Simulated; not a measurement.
# CuCl: quadrupole couplings from first principles

```xyz
4
Lattice="3.8216 0.0000 0.0000 -1.9108 3.3096 0.0000 0.0000 0.0000 6.3157" Properties=species:S:1:pos:R:3 pbc="T T T"
Cu    0.0000    2.2064    0.0195
Cu    1.9108    1.1032    3.1774
Cl    0.0000    2.2064    2.3552
Cl    1.9108    1.1032    5.5130
```

Atoms are numbered in the order listed.

The structure comes from a relaxation in the same program, started in the wurtzite type, and has space group P6_3mc. Whether it is a known phase or the ground state wasn't checked.

Methods: DFT, PBE, all-electron PAW with datasets made for the crystal, scalar-relativistic; DFT, PBE, PAW with the program's default frozen-core files, scalar-relativistic.

For the crystal-made all-electron datasets (AE datasets): a Γ-centred 13×13×7 k mesh, Fermi–Dirac smearing of 0.03 eV, cutoff 300 eV (chosen by the program for this cell), no spin polarisation. PAW takes a cutoff of 420 eV at this cell. The runs share mesh, smearing and spin set-up.

Vzz is the principal value of largest size of the traceless field-gradient tensor, in 10²¹ V/m², and η = (Vxx − Vyy)/Vzz with |Vzz| ≥ |Vyy| ≥ |Vxx|.

```json
{"site": "Cu1", "site symmetry": "3m.", "Vzz (η), AE datasets": "-0.22 (η = 0.00)", "Vzz (η), PAW": "-0.22 (η = 0.00)"}
{"site": "Cl3", "site symmetry": "3m.", "Vzz (η), AE datasets": "0.77 (η = 0.00)", "Vzz (η), PAW": "0.78 (η = 0.00)"}
```

The Cartesian tensor at Cl3 from AE datasets, in 10²¹ V/m²:

```
-0.38  0.00  0.00
 0.00 -0.38  0.00
 0.00  0.00  0.77
```

**Question.** Taking Q(Cl-35) = -0.0817 b, what quadrupole coupling constant follows at Cl3 from AE datasets?

**Answer.** Cq = eQVzz/h = 24.180 MHz × -0.0817 × (0.77) = -1.52 MHz.

Cost: of two timed runs behind this (inputs of 4 atoms), the shorter took 61 s of wall time and the longer 89 s, on one thread (processor not recorded). The program was a development build.
